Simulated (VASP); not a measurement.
# GaAs (Amm2) in VASP: reference runs

How does GaAs come out in PBE? The cell is run as given.

All numbers are computed with VASP 6.6.1; they aren't measurements. Logs are shortened: lines on timing, memory, paths and dates and some standing lists are left out, and cuts for length are marked.

## Step 1: The structure

It takes space group Amm2 (No. 38, orthorhombic). Conventional cell: a = 5.456 Å, b = 4.909 Å, c = 4.154 Å, α = 90.00°, β = 90.00°, γ = 90.00°. Ga (site symmetry mm2) is surrounded by 1 As at 1.84 Å. As (site symmetry mm2) has 1 Ga at 1.84 Å as nearest neighbours.

The cell was built by a generator and needn't be a form met in nature.

## Step 2: Single point, PBE

File INCAR:

```
  PREC = Accurate
  ENCUT = 520
  EDIFF = 1E-7
  ISMEAR = -1
  SIGMA = 0.05
  LREAL = F
  LASPH = T
  NELM = 60
  ALGO = Normal
  ISIF = 2
  LWAVE = F
  LCHARG = F
  GGA = PE
  NBANDS = 16
```

File KPOINTS:

```
regular mesh
0
Gamma
  5 8 8
```

File POSCAR:

```
GaAs
1.0
    5.4563277200      0.0000000000      0.0000000000
    0.0000000000      2.4542578700      2.0771624700
    0.0000000000     -2.4542578700      2.0771624700
Ga As
1 1
Direct
    0.0000000000      0.1380064600      0.1380064600
    0.0000000000      0.6942999900      0.6942999900
```

Potentials or basis: VASP PAW PBE potentials, release 64 (Ga_d, As).

Launch:

```console
> cat potpaw_PBE.64/Ga_d/POTCAR potpaw_PBE.64/As/POTCAR > POTCAR
> mpirun -np 1 vasp_std > vasp.out
```

OUTCAR:

```text
PREC = Accurate
   ENCUT = 520
   EDIFF = 1E-7
   ISMEAR = -1
   LREAL = F
   LASPH = T
   NELM = 60
   ISIF = 2
   GGA = PE

 ion  position               nearest neighbor table
   1  0.000  0.138  0.138-   2 1.84   2 2.31   2 2.47   2 2.47
   2  0.000  0.694  0.694-   1 1.84   1 2.31   1 2.47   1 2.47

  LATTYP: Found a base centered orthorhombic cell.
 ALAT       =     4.1543249400
 B/A-ratio  =     1.1815435265
 C/A-ratio  =     1.3134089891

  Lattice vectors:

 A1 = (   0.0000000000,   2.4542578700,   2.0771624700)
 A2 = (   0.0000000000,  -2.4542578700,   2.0771624700)
 A3 = (   5.4563277200,   0.0000000000,   0.0000000000)

Analysis of symmetry for initial positions (statically):
=====================================================================
 Subroutine PRICEL returns:
 Original cell was already a primitive cell.

 Routine SETGRP: Setting up the symmetry group for a
 base centered orthorhombic supercell.

 Subroutine GETGRP returns: Found  4 space group operations
 (whereof  4 operations were pure point group operations)
 out of a pool of  8 trial point group operations.

The static configuration has the point symmetry C_2v.

Analysis of symmetry for dynamics (positions and initial velocities):
=====================================================================
 Subroutine PRICEL returns:
 Original cell was already a primitive cell.

 Routine SETGRP: Setting up the symmetry group for a
 base centered orthorhombic supercell.

 Subroutine GETGRP returns: Found  4 space group operations
 (whereof  4 operations were pure point group operations)
 out of a pool of  8 trial point group operations.

The dynamic configuration has the point symmetry C_2v.

 Subroutine INISYM returns: Found  4 space group operations
 (whereof  4 operations are pure point group operations),
 and found     1 'primitive' translations

----------------------------------------------------------------------------------------

                                     Primitive cell

  volume of cell :      55.6315

  direct lattice vectors                    reciprocal lattice vectors
     5.456327720  0.000000000  0.000000000     0.183273449  0.000000000  0.000000000
     0.000000000  2.454257870  2.077162470     0.000000000  0.203727573  0.240712995
     0.000000000 -2.454257870  2.077162470     0.000000000 -0.203727573  0.240712995

  length of vectors
     5.456327720  3.215273802  3.215273802     0.183273449  0.315353247  0.315353247

  position of ions in fractional coordinates (direct lattice)
     0.000000000  0.138006460  0.138006460
     0.000000000  0.694299990  0.694299990

  ion indices of the primitive-cell ions
   primitive index   ion index
                 1           1
                 2           2

----------------------------------------------------------------------------------------

 KPOINTS: regular mesh

Automatic generation of k-mesh.
 Grid dimensions read from file:
 generate k-points for:    5    8    8

 Generating k-lattice:

  Cartesian coordinates                     Fractional coordinates (reciprocal lattice)
     0.036654690  0.000000000  0.000000000     0.200000000  0.000000000  0.000000000
     0.000000000  0.025465947  0.030089124     0.000000000  0.125000000  0.000000000
     0.000000000 -0.025465947  0.030089124     0.000000000  0.000000000  0.125000000

  Length of vectors
     0.036654690  0.039419156  0.039419156

  Shift w.r.t. Gamma in fractional coordinates (k-lattice)
     0.000000000  0.000000000  0.000000000

 Subroutine IBZKPT returns following result:
 ===========================================

 Found     63 irreducible k-points:

 Following reciprocal coordinates:
            Coordinates               Weight
  0.000000  0.000000  0.000000      1.000000
  0.200000  0.000000  0.000000      2.000000
  0.400000  0.000000  0.000000      2.000000
  0.000000  0.125000 -0.000000      4.000000
  0.200000  0.125000 -0.000000      8.000000
  0.400000  0.125000 -0.000000      8.000000
[... 16 lines left out ...]
  0.200000  0.375000  0.125000      8.000000
  0.400000  0.375000  0.125000      8.000000
 [... further k-points ...]
   k-points           NKPTS =     63   k-points in BZ     NKDIM =     63   number of bands    NBANDS=     16
   number of dos      NEDOS =    301   number of ions     NIONS =      2
   total plane-waves  NPLWV =  24192
   dimension x,y,z NGX =    42 NGY =   24 NGZ =   24
   dimension x,y,z NGXF=    84 NGYF=   48 NGZF=   48
   ions per type =               1   1
   NGX,Y,Z   is equivalent  to a cutoff of  12.80, 12.41, 12.41 a.u.
   NGXF,Y,Z  is equivalent  to a cutoff of  25.59, 24.82, 24.82 a.u.
 SYSTEM =  unknown system
   PREC   = accura    normal or accurate (medium, high low for compatibility)
   ISTART =      0    job   : 0-new  1-cont  2-samecut
   ICHARG =      2    charge: 1-file 2-atom 10-const
   ISPIN  =      1    spin polarized calculation?
   LNONCOLLINEAR =      F non collinear calculations
   LSORBIT =      F    spin-orbit coupling
   LASPH  =      T    aspherical Exc in radial PAW
   ENCUT  =  520.0 eV  38.22 Ry    6.18 a.u.  10.15  5.98  5.98*2*pi/ulx,y,z
   NELM   =     60;   NELMIN=  2; NELMDL= -5     # of ELM steps
   EDIFF  = 0.1E-06   stopping-criterion for ELM
   LREAL  =      F    real-space projection
   EDIFFG = 0.1E-05   stopping-criterion for IOM
   NSW    =      0    number of steps for IOM
   IBRION =     -1    ionic relax: 0-MD 1-quasi-New 2-CG
   NFREE  =      0    steps in history (QN), initial steepest desc. (CG)
   ISIF   =      2    stress and relaxation
   ISYM   =      2    0-nonsym 1-usesym 2-fastsym
   POTIM  = 0.5000    time-step for ionic-motion
   TEBEG  =    0.0;   TEEND  =   0.0 temperature during run
   PSTRESS=    0.0 pullay stress
   NELECT =      18.0000    total number of electrons
   NUPDOWN=      -1.0000    fix difference up-down
   EMIN   =  10.00;   EMAX   =-10.00  energy-range for DOS
   EFERMI =   0.00;   METHOD = LEGACY
   ISMEAR =    -1;   SIGMA  =   0.05  broadening in eV -4-tet -1-fermi 0-gaus
   EFERMI_NEDOS =   21; number of points for ismear=-14 and -15
   IALGO  =     38    algorithm
   IMIX   =      4    mixing-type and parameters
     AMIX     =   0.40;   BMIX     =  1.00
     AMIX_MAG =   1.60;   BMIX_MAG =  1.00
  volume/ion in A,a.u.               =      27.82       187.71
  Fermi-wavevector in a.u.,A,eV,Ry     =   1.123894  2.123851 17.186028  1.263137
  Thomas-Fermi vector in A             =   2.260563
   LORBIT       =      0    0 simple, 1 ext, 2 COOP (PROOUT), +10 PAW based schemes
   GGA     = PE    functional components
   LHFCALC =     F    Hartree Fock is set to
   AEXX    =    0.0000 exact exchange contribution
   IVDW    =     0    specifies the selected vdW correction
   LEPSILON=     F    determine dielectric tensor
   LRPA    =     F    only Hartree local field effects (RPA)
 non-spin polarized calculation
  energy-cutoff  :      520.00
  volume of cell :       55.63
 maximum number of plane-waves:      1521
 NGX is ok and might be reduce to    42
   NGX = 21   NGY = 11   NGZ = 11

 number of electron      17.9999999 magnetization

 Free energy of the ion-electron system (eV)
  ---------------------------------------------------
  ext. energy  EPLUGINS =         0.00000000
  ---------------------------------------------------
  free energy    TOTEN  =        -3.38583619 eV

  energy without entropy =       -3.38045271  energy(sigma->0) =       -3.38314445

 E-fermi :   2.3011     XC(G=0):  -7.8758

 val. band max:        2.1596425627   @ k =   0.4000  -0.3750   0.1250
 cond. band min:       2.3965642323   @ k =   0.0000   0.2500  -0.0000
 fundamental gap:      0.2369216697
 Fermi energy:         2.3011240618

 k-point     1 :       0.0000    0.0000    0.0000
  band No.  band energies     occupation
      1     -14.4120      2.00000
      2     -13.5852      2.00000
      3     -13.4250      2.00000
      4     -13.3377      2.00000
      5     -13.1726      2.00000
      6     -11.4319      2.00000
[... 8 lines left out ...]
     15      14.1122      0.00000
     16      15.4469      0.00000

 k-point     2 :       0.2000    0.0000    0.0000
  band No.  band energies     occupation
      1     -14.4116      2.00000
      2     -13.5852      2.00000
      3     -13.4250      2.00000
      4     -13.3377      2.00000
      5     -13.1726      2.00000
      6     -11.4269      2.00000
[... 8 lines left out ...]
     15      12.8772      0.00000
     16      14.1852      0.00000

 k-point     3 :       0.4000    0.0000    0.0000
  band No.  band energies     occupation
      1     -14.4111      2.00000
      2     -13.5851      2.00000
      3     -13.4250      2.00000
      4     -13.3377      2.00000
      5     -13.1727      2.00000
      6     -11.4187      2.00000
[... 8 lines left out ...]
     15      12.4408      0.00000
     16      13.8484      0.00000

 k-point     4 :       0.0000    0.1250   -0.0000
  band No.  band energies     occupation
      1     -14.3438      2.00000
      2     -13.5751      2.00000
      3     -13.4329      2.00000
      4     -13.3378      2.00000
      5     -13.1774      2.00000
      6     -11.3150      2.00000
[... 8 lines left out ...]
     15      14.2569      0.00000
     16      14.8741      0.00000

 k-point     5 :       0.2000    0.1250   -0.0000
  band No.  band energies     occupation
      1     -14.3436      2.00000
      2     -13.5751      2.00000
      3     -13.4330      2.00000
      4     -13.3377      2.00000
      5     -13.1775      2.00000
      6     -11.3100      2.00000
[... 8 lines left out ...]
     15      12.9096      0.00000
     16      14.2146      0.00000

 k-point     6 :       0.4000    0.1250   -0.0000
  band No.  band energies     occupation
      1     -14.3431      2.00000
      2     -13.5751      2.00000
      3     -13.4330      2.00000
      4     -13.3377      2.00000
      5     -13.1775      2.00000
      6     -11.3020      2.00000
[... 8 lines left out ...]
     15      11.4905      0.00000
     16      13.8332      0.00000

 k-point     7 :       0.0000    0.2500   -0.0000
  band No.  band energies     occupation
      1     -14.2013      2.00000
      2     -13.5602      2.00000
      3     -13.4530      2.00000
      4     -13.3147      2.00000
      5     -13.1878      2.00000
      6     -10.9239      2.00000
[... 8 lines left out ...]
     15      13.7041      0.00000
     16      14.2306      0.00000

 k-point     8 :       0.2000    0.2500   -0.0000
  band No.  band energies     occupation
      1     -14.2012      2.00000
      2     -13.5602      2.00000
      3     -13.4531      2.00000
      4     -13.3146      2.00000
      5     -13.1879      2.00000
      6     -10.9192      2.00000
[... 8 lines left out ...]
     15      13.3319      0.00000
     16      13.8488      0.00000

 k-point     9 :       0.4000    0.2500   -0.0000
  band No.  band energies     occupation
      1     -14.2009      2.00000
      2     -13.5602      2.00000
      3     -13.4532      2.00000
      4     -13.3146      2.00000
      5     -13.1879      2.00000
      6     -10.9115      2.00000
[... 8 lines left out ...]
     15      12.8633      0.00000
     16      13.6373      0.00000
[... 172 lines left out ...]
 k-point    19 :       0.0000    0.2500    0.1250
  band No.  band energies     occupation
      1     -14.0968      2.00000
      2     -13.5499      2.00000
      3     -13.4665      2.00000
      4     -13.3418      2.00000
      5     -13.1915      2.00000
      6     -10.7432      2.00000
[... 8 lines left out ...]
     15      12.4245      0.00000
     16      13.4277      0.00000

 k-point    20 :       0.2000    0.2500    0.1250
  band No.  band energies     occupation
      1     -14.0967      2.00000
      2     -13.5499      2.00000
      3     -13.4666      2.00000
      4     -13.3417      2.00000
      5     -13.1915      2.00000
      6     -10.7387      2.00000
[... 8 lines left out ...]
     15      12.5557      0.00000
     16      13.7012      0.00000

 k-point    21 :       0.4000    0.2500    0.1250
  band No.  band energies     occupation
      1     -14.0966      2.00000
      2     -13.5498      2.00000
      3     -13.4667      2.00000
      4     -13.3416      2.00000
      5     -13.1916      2.00000
      6     -10.7313      2.00000
[... 8 lines left out ...]
     15      11.5321      0.00000
     16      12.8358      0.00000

 k-point    22 :       0.0000    0.3750    0.1250
  band No.  band energies     occupation
      1     -14.0677      2.00000
      2     -13.5389      2.00000
      3     -13.4803      2.00000
      4     -13.2755      2.00000
      5     -13.2011      2.00000
      6      -9.9626      2.00000
[... 8 lines left out ...]
     15      11.8029      0.00000
     16      13.3030      0.00000

 k-point    23 :       0.2000    0.3750    0.1250
  band No.  band energies     occupation
      1     -14.0676      2.00000
      2     -13.5389      2.00000
      3     -13.4804      2.00000
      4     -13.2754      2.00000
      5     -13.2011      2.00000
      6      -9.9588      2.00000
[... 8 lines left out ...]
     15      11.6917      0.00000
     16      13.3583      0.00000

 k-point    24 :       0.4000    0.3750    0.1250
  band No.  band energies     occupation
      1     -14.0676      2.00000
      2     -13.5388      2.00000
      3     -13.4806      2.00000
      4     -13.2753      2.00000
      5     -13.2012      2.00000
      6      -9.9524      2.00000
[... 8 lines left out ...]
     15      12.2544      0.00000
     16      12.3665      0.00000

 [... further k-points ...]
[... 5 lines left out ...]
  --------------------------------------------------------------------------------------
  -------------------------------------------------------------------------------------
  Total        0.0002079      7.7765047     32.6637456      0.0000000      0.0000000      0.0000000
  in kB        0.0059884    223.9617848    940.7093573      0.0000000      0.0000000      0.0000000
  external PRESSURE =     388.2257102 kB  Pullay stress =       0.0000000 kB

 VOLUME and BASIS-vectors are now :
 -----------------------------------------------------------------------------
  energy-cutoff  :      520.00
  volume of cell :       55.63
      direct lattice vectors                 reciprocal lattice vectors
     5.456327720  0.000000000  0.000000000     0.183273449  0.000000000  0.000000000
     0.000000000  2.454257870  2.077162470     0.000000000  0.203727573  0.240712995
     0.000000000 -2.454257870  2.077162470     0.000000000 -0.203727573  0.240712995

 POSITION                                       TOTAL-FORCE (eV/Angst)
 -----------------------------------------------------------------------------------
      0.00000      0.00000      0.57332         0.000000      0.000000     12.615537
      0.00000      0.00000      2.88435         0.000000      0.000000    -12.615537
 -----------------------------------------------------------------------------------
    total drift:                               -0.000000     -0.000001      0.000195

  FREE ENERGIE OF THE ION-ELECTRON SYSTEM (eV)
  ---------------------------------------------------
  free  energy   TOTEN  =        -3.3858361927 eV

  energy  without entropy=       -3.3804527056  energy(sigma->0) =       -3.38314445
```

Wall time 18 s (1 thread of Intel Xeon 6975P-C (Granite Rapids), shared host); peak memory 0.2 GiB.

What came out:

```
Free energy            : -3.3858 eV
Pressure               : 38.8 GPa
Largest force          : 12.616 eV/Å
Band gap on the k mesh : none (metal or under the smearing width)
```

Forces in eV/Å, atoms in the order of the input:
```
Ga    0.000   0.000  12.616
As    0.000   0.000 -12.616
```

Stress tensor (GPa, compression positive):
```
 0.00  0.00  0.00
 0.00 22.40  0.00
 0.00  0.00 94.07
```

Caveat: the pressure on the cell as given is tens of GPa; this functional lacks dispersion, which binds the layers, so the pressure and a relaxed spacing across them are unreliable; forces of over 1 eV/Å show positions far from the minimum, so gaps and moduli don't describe the material at rest.
